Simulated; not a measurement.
Run, AgCl

Input file of the program:

```yaml
crystal:
  lattice:
    - [0.0, 2.813411, 2.813411]
    - [2.813411, 0.0, 2.813411]
    - [2.813411, 2.813411, 0.0]
  atoms:
    - { symbol: Ag, position: [0.5, 0.5, 0.5] }
    - { symbol: Cl, position: [0.0, 0.0, 0.0] }
kpoints:
  mp_grid: { grid: [3, 3, 3], shift: [0, 0, 0] }
magnetization:
  noncollinear: true
  spin_orbit: true
scf:
  occupations: { method: fermi_dirac }
hamiltonian:
  pseudopotentials: { kind: paw_fr }
  xc: pbe0
basis:
  ecutwfc: 420
  fft_grid_basis: typed
output:
  forces: true
  stress: true
  eigenvalues: true
  bader: true
  populations: true
  elf: true
  write_potential: true
  volumetric_format: npy
  dos:
    e_range: [-12, 8]
    de: 0.05
    projected: { site_lists: { Ag: [Ag], Cl: [Cl] } }
    method: { smearing: { sigma: 0.1, scheme: gaussian } }
```

The state carries no moments; the state need not be the lowest.

Excerpt of what it printed:

```
SCF iter   1: F=—  Δρ=6.00e-2  dr2=1.95e0  dr2_m=0.00e0 (ungated)  |M|=0.00e0 ∫|m|=0.00e0 μB
SCF iter   2: F=—  Δρ=1.32e-2  dr2=5.34e-2  dr2_m=0.00e0 (ungated)  |M|=0.00e0 ∫|m|=0.00e0 μB  defer=2
SCF iter   3: F=—  Δρ=7.97e-3  dr2=8.53e-3  dr2_m=0.00e0 (ungated)  |M|=0.00e0 ∫|m|=0.00e0 μB  defer=2
SCF iter   4: F=—  Δρ=1.04e-3  dr2=2.61e-4  dr2_m=0.00e0 (ungated)  |M|=0.00e0 ∫|m|=0.00e0 μB
SCF iter   5: F=-8673.1950 eV  Δρ=1.51e-4  dr2=8.33e-6  dr2_m=0.00e0 (ungated)  |M|=0.00e0 ∫|m|=0.00e0 μB
SCF iter   1: F=—  Δρ=8.09e-3  dr2=2.97e-2  dr2_m=0.00e0 (ungated)  |M|=0.00e0 ∫|m|=0.00e0 μB
SCF iter   2: F=—  Δρ=2.94e-3  dr2=4.69e-3  dr2_m=0.00e0 (ungated)  |M|=0.00e0 ∫|m|=0.00e0 μB
SCF iter   3: F=—  Δρ=1.73e-3  dr2=1.33e-3  dr2_m=0.00e0 (ungated)  |M|=0.00e0 ∫|m|=0.00e0 μB
SCF iter   4: F=—  Δρ=4.47e-4  dr2=8.12e-5  dr2_m=0.00e0 (ungated)  |M|=0.00e0 ∫|m|=0.00e0 μB
SCF iter   5: F=—  Δρ=1.53e-4  dr2=1.36e-5  dr2_m=0.00e0 (ungated)  |M|=0.00e0 ∫|m|=0.00e0 μB
SCF iter   6: F=-8673.6119 eV  Δρ=3.45e-5  dr2=3.07e-6  dr2_m=0.00e0 (ungated)  |M|=0.00e0 ∫|m|=0.00e0 μB
hybrid outer 1: dexx = +1.354e-2 eV, tail = 2.23e-5 eV
SCF iter   1: F=—  Δρ=5.42e-5  dr2=6.69e-7  dr2_m=0.00e0 (ungated)  |M|=0.00e0 ∫|m|=0.00e0 μB
SCF iter   2: F=—  Δρ=2.81e-5  dr2=1.43e-7  dr2_m=0.00e0 (ungated)  |M|=0.00e0 ∫|m|=0.00e0 μB
SCF iter   3: F=—  Δρ=1.22e-5  dr2=6.16e-8  dr2_m=0.00e0 (ungated)  |M|=0.00e0 ∫|m|=0.00e0 μB  defer=2
SCF iter   4: F=-8673.6120 eV  Δρ=2.05e-6  dr2=2.45e-9  dr2_m=0.00e0 (ungated)  |M|=0.00e0 ∫|m|=0.00e0 μB
hybrid outer 2: dexx = +3.660e-7 eV, tail = 2.36e-8 eV, Δε = 3.08e-3 eV (about 1.06e-4 eV left of the loop's levels)
Magnetization: |M| = 0.0000 μB,  M = (+0.0000, +0.0000, +0.0000) μB
Absolute magnetization: 0.0000 μB (∫|m|)
  site 0: m = (+0.0000, +0.0000, +0.0000) μB, |m| = 0.0000 μB  (R = 1.16 Å)
  site 1: m = (+0.0000, +0.0000, +0.0000) μB, |m| = 0.0000 μB  (R = 1.16 Å)
Free energy (F): -8673.6120 eV
Frozen-core exchange: fock
Harris-Foulkes:  -8673.6120 eV  (|F-HF|=1.86e-9)
Internal energy: -8673.6120 eV  (E = F + TS)
E sigma→0 (E₀):  -8673.6120 eV
Entropy (-TS):    0.0000 eV (-0.000 meV/atom)
Fermi energy:    7.5233 eV
--- Per-component energies (eV) ---
  E_band       = -442.5563
  E_kinetic    = 690.3755
  E_local      = -3282.1891  (includes V_loc(G=0)·N_el)
  E_nonlocal   = 112.3446
  E_hartree    = 1440.4866
  E_xc         = -223.2338
  E_vxc        = -272.5601  (∫ρ·V_xc dr)
  E_exx        = -106.4090  (= α·E_x^exact, valence–valence)
  E_paw        = -4528.1064  (= ΣΔE_a)
  E_vpaw       = -358.6857  (= ΣTr[D̂ρ^β])
  E_aug_tail   = 0.0004  (compensation charges beyond the density's cutoff)
  E_ewald      = -2776.2003
  E_core_change = -0.6806  (= ΣΔE_core)
  E_smearing   =  0.0000  (= −TS)
--- Stress (GPa, compression-positive) ---
       -0.2868       0.0000       0.0000
        0.0000      -0.2868       0.0000
        0.0000       0.0000      -0.2868
  P = ⅓ Tr σ = -0.2868 GPa (-2.868 kbar)
--- Löwdin populations: 2 sites ---
  site symbol       q [e]
     0     Ag     18.3755
     1     Cl      7.5612
  spilling = 0.0024 (of n_electrons = 26.0000)
--- Bader charges: 2 sites ---
  site symbol  charge [e]  shift [e]  m_x [muB]  m_y [muB]  m_z [muB]
     0     Ag      0.6400     0.0000     0.0000     0.0000     0.0000
     1     Cl     -0.6400     0.0000     0.0000     0.0000     0.0000
```

Total energies depend on the potentials used, so only differences within one code and one set of settings carry meaning.

Origin: a known structure type with other elements, at an estimated volume, so it need not be a known compound. Caveats: the exchange threshold is loose for a stress; the SCF threshold is loose for a stress; hybrid functional on a coarse k mesh.

Cost: the run behind this (2 atoms in its input) took 19 s on 2 threads (processor not recorded). The program was a development build.
